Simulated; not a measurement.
A generator proposed this cell of ZrBr.

```cif
data_structure
_symmetry_space_group_name_H-M 'P4/nmm:1'
_symmetry_Int_Tables_number 129
_cell_length_a 4.2699
_cell_length_b 4.2699
_cell_length_c 6.2295
_cell_angle_alpha 90.000
_cell_angle_beta 90.000
_cell_angle_gamma 90.000
_cell_volume 113.58
loop_
_atom_site_label
_atom_site_type_symbol
_atom_site_symmetry_multiplicity
_atom_site_Wyckoff_symbol
_atom_site_fract_x
_atom_site_fract_y
_atom_site_fract_z
_atom_site_occupancy
Zr1 Zr 2 c 0.00000 0.50000 0.10042 1
Br1 Br 2 c 0.00000 0.50000 0.52404 1
```

Method: DFT PBE, scalar-relativistic, plane waves, PAW. Settings: cutoff 420 eV, Γ-centred mesh 4×4×4 on the computed 4-atom cell, Gaussian smearing of 0.10 eV; no spin polarisation.

Energies over the elements count from the elements' standard structures at the same level, with no fitted energy shifts. The references include crystalline Br.

Problem. Estimate its pressure, forces and energy as it stands.

Solution. The pressure is -0.1 GPa (the mean over three directions, positive in compression), the largest force is 0.40 eV/Å, and the energy is +0.31 eV/atom against the elements. The shortest distance is 2.64 Å.

Problem. How much does it gain on relaxing, and where does it end?

Solution. Relaxing gains about 1.1 eV/atom (the start's value is from the coarse mesh, so the gain is rough) in 36 ionic steps and ends at −0.75 eV/atom on the finer mesh. The symmetry stays P4/nmm (No. 129). The volume per atom shrinks by 4.1 %, from 28.4 to 27.2 Å³. The shortest distance goes from 2.64 Å (Zr–Br) to 2.91 Å (Zr–Br). The ratio c/a of the conventional cell changes by a factor of 2.08. Conventional cell: a = 3.299 Å, c = 10.015 Å. Zr is surrounded by 4 Br at 2.91 Å and 8 Zr at 3.30–3.31 Å; Br is surrounded by 4 Zr at 2.91 Å and 4 Br at 3.30 Å.

The last run used a 14×14×6 mesh (in the run's order of axes) for its 4-atom cell and Gaussian smearing of 0.10 eV. No dispersion correction is applied, so the spacing and binding between layers, chains or molecules are poorly described. The reference form of Br is held partly by dispersion forces, which this level lacks. The relaxation can't lower the symmetry of the start. A structure relaxed within its symmetry needn't be a true minimum.

Wall time of the runs with 4 atoms in the input, where recorded: PBE single point, 3 s; PBE cell relaxation (3 runs), 12 s to 3.1 min each. They ran on one thread of Intel Xeon Platinum 8375C (Ice Lake). Launch command: `dft run input.yaml --threads 1 --pin off --max-ram 2048MiB --backend cpu --events-out ev --progress --plain --runs-dir out`. Each time covers all that its run computed. The hosts were shared with other jobs. The program was a development build.
